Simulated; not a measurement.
The calculation used an electronic-structure code, DFT PBE, scalar-relativistic, plane waves, PAW. All cells share a 420 eV cutoff and Γ-centred k meshes spaced about 0.3 Å⁻¹ or finer (0.25 for metals, 2π included). No spin polarisation.

All energies are static (0 K, no zero-point motion).

Two forms of Sn5As were relaxed alike.

A.

```
CELL_PARAMETERS angstrom
3.69387 0.00000 0.00000
0.00000 3.69387 0.00000
0.00000 0.00000 11.59027
ATOMIC_POSITIONS crystal
Sn 0.50000 0.50000 0.32888
Sn 0.50000 0.50000 0.67112
Sn 0.00000 0.00000 0.13994
Sn 0.00000 0.00000 0.86006
Sn 0.00000 0.00000 0.50000
As 0.50000 0.50000 0.00000
```

B.

```
CELL_PARAMETERS angstrom
4.18348 0.00000 0.00000
-2.09174 3.62300 0.00000
0.00000 0.00000 22.21732
ATOMIC_POSITIONS crystal
Sn 0.00000 0.00000 0.37001
Sn 0.33333 0.66667 0.45822
Sn 0.66667 0.33333 0.28515
Sn 0.00000 0.00000 0.10468
Sn 0.33333 0.66667 0.19981
Sn 0.33333 0.66667 0.71485
Sn 0.00000 0.00000 0.62999
Sn 0.66667 0.33333 0.54178
Sn 0.00000 0.00000 0.89532
Sn 0.66667 0.33333 0.80019
As 0.66667 0.33333 0.04281
As 0.33333 0.66667 0.95719
```

Task: Which is lower in energy, and by how much?

Result: B is lower, by 13 meV/atom. A has space group P4/mmm (No. 123), 26.4 Å³/atom and no gap on its mesh; B has space group P-3m1 (No. 164), 28.1 Å³/atom and no gap. Counting Sn atoms around As (those within 1.25 times the shortest such distance or 1.15 times the sum of covalent radii; a plus sign parts nearer from farther groups; the shortest distance is added where it is long for a bond), A has As 8+2 from 3.1 Å and B has As 3. The lower one is the more open, so pressure narrows the difference. Even the lower one lies +0.07 eV/atom against the reference forms of the elements (uncorrected), so neither is stable at this level. In A, Sn on a site of symmetry 4mm has 8 Sn at 3.28–3.41 Å, 4 Sn at 3.69 Å, 1 As at 3.81 Å and 1 Sn at 3.97 Å; Sn on a second site of symmetry 4mm has 4 As at 3.07 Å, 5 Sn at 3.24–3.41 Å, 4 Sn at 3.69 Å and 1 Sn at 4.17 Å; around As lie 8 Sn at 3.07 Å, 4 As at 3.69 Å and 2 Sn at 3.81 Å; 1 more site not described. In B, Sn on its first site is surrounded by 6 Sn at 3.06–3.11 Å; Sn on its second site has 6 Sn at 3.05–3.11 Å; As is surrounded by 3 Sn at 2.78 Å and 3 As at 3.07 Å; 3 more sites not described. Both come from trial cells of a structure search, whose lowest cell (P3m1, 35.4 Å³/atom) lies 47 meV/atom below the lower of the two.

The k mesh leaves some 4 meV/atom of noise in the energy of each metallic cell. Cells relaxed within their symmetry can be saddle points. Some types were kept out of the candidates beforehand, so the set may lack a known form.

Cost: 3 of the runs behind this (PBE cell relaxation; inputs of 6 to 12 atoms) needed 90 s to 8.6 min of wall time each, on one thread of Intel Xeon at 2.7 GHz. Launch command: `dft run input.yaml --threads 1 --pin off --max-ram 2560MiB --backend cpu --events-out ev --progress --plain --runs-dir out`. The hosts were shared, so the times are rough. The program was a development build.
